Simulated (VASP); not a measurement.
**ZrB: relaxation of cell and atoms with PBE**

Crystal: ZrB.

```
CELL_PARAMETERS angstrom
3.30629 0.00000 0.00000
0.00000 3.35484 0.00000
0.00000 0.00000 2.94334
ATOMIC_POSITIONS crystal
Zr 0.00000 0.50000 0.14302
B 0.50000 0.00000 0.76847
```

The cell was built by a generator and needn't be a form met in nature.

| Property | Result |
| --- | --- |
| Program | VASP 6.6.1 |
| Task | relaxation of cell and atoms |
| Functional | PBE |
| Potentials or basis | VASP PAW PBE potentials, release 64 (Zr_sv, B) |
| Cutoff | 600 eV |
| k mesh | 8 × 8 × 9 |
| Occupations | gaussian, width 0.05 eV |
| Spin | no spin polarisation |
| Further INCAR settings | ALGO = Normal; EDIFF = 1e-06; IBRION = 2; EDIFFG = -0.01; NSW = 60; ISIF = 3 |

| Item | Value |
| --- | --- |
| Relaxed volume | 13.73 Å³/atom |
| Relaxed cell | a = 3.165 Å, b = 3.213 Å, c = 2.699 Å, α = 90.00°, β = 90.00°, γ = 90.00° |
| Space group after relaxing (to 0.05 Å) | P4/mmm (No. 123) |
| Energy gained by relaxing | 197.4 meV/atom |
| Ionic steps | 15 |
| Pressure after relaxing | 0.0 GPa |
| Largest force after relaxing | 0.005 eV/Å |
| Band gap on the k mesh | none (metal or under the smearing width) |

Forces on the atoms (eV/Å):
```
Zr   0.000  0.000  0.005
B    0.000  0.000 -0.005
```

Step by step:
```tsv
step	energy change (eV)	largest force (eV/Å)	pressure (GPa)	volume (Å³)
1	0.0000	0.2144	-16.16	32.65
2	-0.1229	1.1735	18.40	25.47
3	-0.2582	0.7508	0.27	28.18
4	-0.3117	0.6199	0.53	27.82
5	-0.3505	0.2424	4.26	26.85
6	-0.3575	0.3747	2.75	27.14
7	-0.3880	0.1107	-2.10	27.85
8	-0.3882	0.0950	-2.41	27.90
9	-0.3938	0.0037	0.92	27.29
10	-0.3944	0.0261	0.10	27.43
11	-0.3947	0.0135	0.13	27.43
12	-0.3947	0.0098	0.15	27.42
13	-0.3948	0.0064	-0.16	27.48
14	-0.3948	0.0074	-0.07	27.46
15	-0.3948	0.0050	-0.04	27.45
```

Final structure:
```
Zr B
1.0
     3.16542    0.00000    0.00000
     0.00000    3.21332    0.00000
     0.00000    0.00000    2.69891
Zr B
1 1
Direct
  0.00000 0.50000 0.20534
  0.50000 0.00000 0.70615
```

Levels at points of the mesh, in eV from the Fermi level:
| k point | band 4 | band 5 | band 6 | band 7 | band 8 | band 9 | band 10 | band 11 |
| --- | --- | --- | --- | --- | --- | --- | --- | --- |
| (0.00, 0.00, 0.00) | -25.39 | -9.60 | -1.85 | -1.80 | 1.58 | 1.80 | 3.66 | 4.85 |
| (0.50, 0.00, 0.00) | -25.34 | -6.58 | -5.20 | -1.48 | -1.13 | 2.21 | 5.28 | 5.92 |
| (0.00, 0.50, 0.00) | -25.35 | -6.68 | -5.21 | -1.23 | -1.19 | 2.20 | 4.92 | 5.98 |
| (0.50, 0.50, 0.00) | -25.30 | -7.66 | -1.84 | -1.75 | -1.28 | 4.18 | 4.27 | 5.61 |

Wall time 11 min on 1 thread of AMD EPYC 7R43 64-Core Processor (Zen 3), on a shared host, peak memory 0.16 GiB.

Caveat: the volume moved by over 15 % at a fixed basis, so the end points are rough.
